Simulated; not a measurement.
# Spin spirals in HfCo, calculated with an electronic-structure code

Space group Pm-3m (No. 221), 2 atoms in the cell of the first input below: a = 3.164 Å, b = 3.164 Å, c = 3.164 Å, α = 90.00°, β = 90.00°, γ = 90.00°.

The cell was built from a prototype of a structure type listed for this compound, at its measured volume, taken without relaxation (pressure 0.1 GPa with this functional, without spin–orbit coupling). Functional: PBE.

Each state is solved self-consistently from atoms in the crystal's own cell, by the generalised Bloch theorem and without spin–orbit coupling. One of the inputs (q = (0.000, 0.500, 0.000)); the others differ in the wave vector alone:

```yaml
crystal:
  lattice:
    - [3.1639975046, 0.0, 0.0]
    - [0.0, 3.1639975046, 0.0]
    - [0.0, 0.0, 3.1639975046]
  atoms:
    - { symbol: Hf, position: [0.0, 0.0, 0.0] }
    - { symbol: Co, position: [0.5, 0.5, 0.5], spin: 1.05, spin_axis: [1.0, 0.0, 0.0] }
basis:
  ecutwfc: 420
  ecutrho_ratio: 4
kpoints:
  mp_grid: { grid: [10, 10, 10] }
hamiltonian:
  xc: pbe
scf:
  occupations: { method: gaussian, width: 0.05 }
output:
  forces: true
  stress: false
  eigenvalues: true
  populations: true
magnetization:
  noncollinear: true
  spin_orbit: false
  spin_spiral: { q: [0.0, 0.5, 0.0] }
```

```bash
dft run input.yaml --threads 4 --pin off --max-ram 9216MiB --backend cpu --events-out ev --progress --plain --runs-dir out
```

Time: 27 s on 4 threads of Intel(R) Xeon(R) 6975P-C (Granite Rapids), on a shared host, peak memory 0.73 GiB.

Problem. Rank these by energy, lowest first (extrapolated to zero smearing, counted from the spiral at q = 0, meV per cell).
A. q = (0.250, 0.250, 0.000)
B. q = (0.000, 0.375, 0.000)
C. q = (0.000, 0.125, 0.000)
D. q = (0.000, 0.500, 0.000)
E. q = (0.250, 0.250, 0.250)
F. q = (0.000, 0.000, 0.000)
G. q = (0.000, 0.250, 0.000)
H. q = (0.500, 0.500, 0.000)
I. q = (0.500, 0.500, 0.500)

Solution. F (0.00), C (0.58), G (7.86), I (14.08), A (21.21), H (23.69), E (25.34), D (26.31), B (28.80).

```json
{"order": "q = (0.000, 0.000, 0.000)", "meV per cell": "0.00", "largest spin moment, Gaussian weights (μB)": "0.90"}
{"order": "q = (0.000, 0.500, 0.000)", "meV per cell": "26.31", "largest spin moment, Gaussian weights (μB)": "0.74"}
{"order": "q = (0.500, 0.500, 0.000)", "meV per cell": "23.69", "largest spin moment, Gaussian weights (μB)": "0.65"}
{"order": "q = (0.500, 0.500, 0.500)", "meV per cell": "14.08", "largest spin moment, Gaussian weights (μB)": "0.69"}
{"order": "q = (0.000, 0.250, 0.000)", "meV per cell": "7.86", "largest spin moment, Gaussian weights (μB)": "0.90"}
{"order": "q = (0.250, 0.250, 0.000)", "meV per cell": "21.21", "largest spin moment, Gaussian weights (μB)": "0.80"}
{"order": "q = (0.250, 0.250, 0.250)", "meV per cell": "25.34", "largest spin moment, Gaussian weights (μB)": "0.65"}
{"order": "q = (0.000, 0.125, 0.000)", "meV per cell": "0.58", "largest spin moment, Gaussian weights (μB)": "0.91"}
{"order": "q = (0.000, 0.375, 0.000)", "meV per cell": "28.80", "largest spin moment, Gaussian weights (μB)": "0.83"}
```

The spin moment changes by 29 % over these states, which a model of rigid moments leaves out. Differences under a few meV may lie within the mesh error, so those places of the ranking aren't settled.

Caveats: each run may end in a state that is not the lowest; not tested for a lower state; only the orders listed are compared, and the order found in nature may be another, or none; the ferromagnetic state is metallic at this level, and the k-mesh was not tested.

The calculation favours ferromagnetic or very long-wavelength order, while shorter-wavelength spirals cost clearly more. Nearest-neighbour ferromagnetic exchange between rigid moments on the simple cubic Co sublattice would make q = (0.500, 0.500, 0.500) the most expensive state. Instead, it is the cheapest of the three zone-boundary orders, at 14.08 meV, so longer-ranged or non-Heisenberg couplings must matter. Moment loss alone doesn't set the energy either: the costliest spiral, at 28.80 meV, retains 0.83 μB. This suggests itinerant magnetism, in which Co 3d states hybridised with Hf 5d states respond to the spiral through changes in both band energy and exchange splitting.

The sizeable ferromagnetic moment is at odds with the paramagnetism generally reported for HfCo. A likely cause is that a static semilocal calculation omits much of the effect of spin fluctuations, which can suppress order in a metal near a magnetic instability. Without a nonmagnetic reference, the energies measure the cost of rotating and reshaping the moments, not the energy gained by forming them.
